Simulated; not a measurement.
# From the elastic tensor of Mo2N to moduli and sound speeds

These are results of DFT PBE, scalar-relativistic, plane waves, PAW, not measurements. Cutoff 420 eV, 16×16×12 k-points (Γ-centred), Fermi-Dirac smearing of 0.15 eV. No spin polarisation.

Space group P4/mmm (No. 123), tetragonal, a = 2.975 Å, c = 4.176 Å. Around Mo on its first site lie 4 N at 2.10 Å and 12 Mo at 2.96–2.98 Å; Mo on its second site is surrounded by 2 N at 2.09 Å and 12 Mo at 2.96–2.98 Å; around N lie 6 Mo at 2.09–2.10 Å.

The structure comes from a generated guess, relaxed at this level; another structure or a mixture of phases may lie lower. In a metal, frequencies and elastic constants depend on the k mesh and the smearing, soft modes and shear constants most.

Relaxed-ion constants (GPa, on the Cartesian axes of the calculation):
```
474.1 288.9 127.6   0.0   0.0   0.0
288.9 474.1 127.6   0.0   0.0   0.0
127.5 127.5 678.6   0.0   0.0   0.0
  0.0   0.0   0.0 139.1   0.0   0.0
  0.0   0.0   0.0   0.0 139.1   0.0
  0.0   0.0   0.0   0.0   0.0 237.4
```

Density 9.250 g/cm³; 3 atoms in 36.97 Å³.

With S = C⁻¹: B_V = (C11+C22+C33+2(C12+C13+C23))/9, G_V = (C11+C22+C33−C12−C13−C23+3(C44+C55+C66))/15, 1/B_R = S11+S22+S33+2(S12+S13+S23), 15/G_R = 4(S11+S22+S33−S12−S13−S23)+3(S44+S55+S66); Hill is their mean. Then v_l = √((B+4G/3)/ρ), v_t = √(G/ρ), v_m = [(2/v_t³+1/v_l³)/3]^(−1/3) and Θ = (ħ/k_B)·v_m·(6π²n/V)^(1/3) for n atoms in the volume V; E = 9BG/(3B+G), ν = (3B−2G)/(2(3B+G)) and A^U = 5G_V/G_R + B_V/B_R − 6.

```
Bulk modulus, Voigt / Reuss / Hill          : 301.7 / 301.4 / 301.5 GPa
Shear modulus, Voigt / Reuss / Hill         : 175.3 / 151.0 / 163.1 GPa
Young's modulus                             : 415 GPa
Poisson ratio                               : 0.271
Pugh ratio B/G                              : 1.85 (over 1.75, the rule of thumb for ductile)
Universal anisotropy index                  : 0.81
Longitudinal and transverse sound speeds    : 7491 and 4200 m/s
Debye temperature from the mean sound speed : 602 K
```

Timing: the PBE elastic-constant run behind this (3 atoms in its input) took 3.2 min on one thread of Arm Neoverse V2, with a peak memory of 0.87 GiB. Launch command: `dft run input.yaml --threads 1 --pin off --max-ram 3072MiB --backend cpu --events-out ev --progress --plain --runs-dir out`. The host was shared with other jobs. The program was a development build.
